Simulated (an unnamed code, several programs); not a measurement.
An ordered 6-atom cell of LaSc2P3 on the rocksalt lattice (I4/mmm), relaxed with r2SCAN in the unnamed code (plane waves, PAW): the symmetry is I4/mmm (No. 139, tetragonal); a = 4.004 Å, c = 16.632 Å in the conventional setting, 22.22 Å³ an atom. Sc is surrounded by 6 P at 2.59–2.83 Å; P is surrounded by 5 Sc at 2.59–2.83 Å and 1 La at 2.91 Å; P is surrounded by 2 Sc at 2.82 Å and 4 La at 2.83 Å; La is surrounded by 6 P at 2.83–2.91 Å. The cell was then scaled with its shape and fractional coordinates held, which makes it stiffer than a relaxed compression. All values are calculated for a non-magnetic cell, which may be hypothetical.

```csv
V (Å³/atom),E (meV/atom)
20.885,23.85
22.218,0.00
22.884,5.19
23.551,19.83
```

(1) Pass a cubic E = c₀ + c₁u + c₂u² + c₃u³, with u = V − 22.384 Å³, through these points.

(2) Where is the minimum, and what bulk modulus follows?

(3) Predict the energy and the pressure at the withheld volume, 21.551 Å³.

## Answers

(1) c₀ = 0.33, c₁ = +3.989, c₂ = 11.875, c₃ = -0.8361 (meV and Å³).

(2) dE/du = 0 at u = -0.165, so V₀ = 22.22 Å³. B = V₀ d²E/dV² = 22.22 × (2c₂ + 6c₃u) = 22.22 × 24.578 = 546 meV/Å³, and 1 meV/Å³ is 0.16022 GPa: 87 GPa. A third-order Birch-Murnaghan fit to all five points gives 22.22 Å³ and 87 GPa.

(3) With u = -0.833: E ≈ 5.73 meV and P = −dE/dV ≈ +2.81 GPa. The run gives 5.69 meV and, from its stress, +2.80 GPa.

Cost: 5 of the runs behind this (r2SCAN single point; inputs of 6 atoms) took 20 to 22 s of wall time each (median 22 s), on 2 threads of Arm Neoverse V2. Launch command: `dft run input.yaml --threads 2 --pin off --max-ram 3686MiB --backend cpu --events-out ev --progress --plain --runs-dir out`. The hosts were shared, and the unnamed code was a development build.
